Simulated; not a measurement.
**CaI2: the cell at several levels of theory**

The task here is to estimate one member of a computed series from the others.

Program: an electronic-structure code. PAW datasets, plane waves, zero pressure. Simulation only: spin-unpolarised, and no claim that this is the phase found in nature.

## The structure to begin with

In-plane lattice: a = 4.559 Å, b = 4.559 Å, γ = 120.0°; thickness between the outer nuclei 3.71 Å. Near Ca stand 6 I at 3.22 Å; near I stand 3 Ca at 3.22 Å.

Coordinates:

```cif
data_structure
_symmetry_space_group_name_H-M 'P 1'
_symmetry_Int_Tables_number 1
_cell_length_a 4.5591
_cell_length_b 4.5591
_cell_length_c 18.0000
_cell_angle_alpha 90.000
_cell_angle_beta 90.000
_cell_angle_gamma 120.000
_cell_volume 324.01
loop_
_atom_site_label
_atom_site_type_symbol
_atom_site_fract_x
_atom_site_fract_y
_atom_site_fract_z
_atom_site_occupancy
Ca1 Ca 0.00000 0.00000 0.50000 1
I1 I 0.33333 0.66667 0.60292 1
I2 I 0.66667 0.33333 0.39708 1
```
Two periodic directions, a and b.

The first run:

input.yaml

```yaml
crystal:
  lattice:
    - [4.55911164, 0.0, 0.0]
    - [-2.27955582, 3.9483064989, 0.0]
    - [0.0, 0.0, 18.0]
  atoms:
    - { symbol: Ca, position: [0.0, 0.0, 0.5] }
    - { symbol: I, position: [0.3333333333, 0.6666666667, 0.602918913] }
    - { symbol: I, position: [0.6666666667, 0.3333333333, 0.397081087] }
  periodic: [true, true, false]
kpoints:
  mp_grid: { grid: [6, 6, 1] }
hamiltonian:
  xc: pbe
scf:
  occupations: { method: fermi_dirac, width: 0.02 }
relax:
  f_tol: 0.005
  cell: {}
output:
  write_density: true
  write_potential: true
  elf: true
  volumetric_format: npy
```

Among the steps run: Relaxing with PBE; r2SCAN: cell and atoms; Relaxing with PBEsol; Relaxation with LDA; Relaxation with HSE06.

One of the session's tables, all rows but one given; the rest of the session is left out.

It belongs to the step «The cells side by side». 

```
 level  a (Å)  area (Å²/atom)
   PBE      ?               ?
r2SCAN  4.518           5.892
PBEsol  4.431           5.667
   LDA  4.348           5.457
 HSE06  4.536           5.940
```

**Question.** Estimate the row for PBE.

The run gave: a (Å): 4.546; area (Å²/atom): 5.966. In the column «a (Å)» it is the highest.

What this shows: The first relaxation changed the area by -0.6 % from the start. The area runs from LDA (least) to PBE (most), a spread of 9.3 %, or 4.6 % in length if all axes shared it alike.

Limits of these values: Warnings in the runs' records: band table not solved further, slab cell height set, xc potential rough in thin density.

Wall-clock times with 3 atoms in the input: PBEsol relaxation, 12 s; LDA relaxation, 18 s; r2SCAN relaxation, 19 s; PBE relaxation, 20 s; HSE06 relaxation, 3 min. They ran on one NVIDIA H100 GPU, with 2 threads of AMD EPYC 7R13 (Zen 3). This isn't a like-for-like benchmark. The hosts were shared, and the program was a development build.
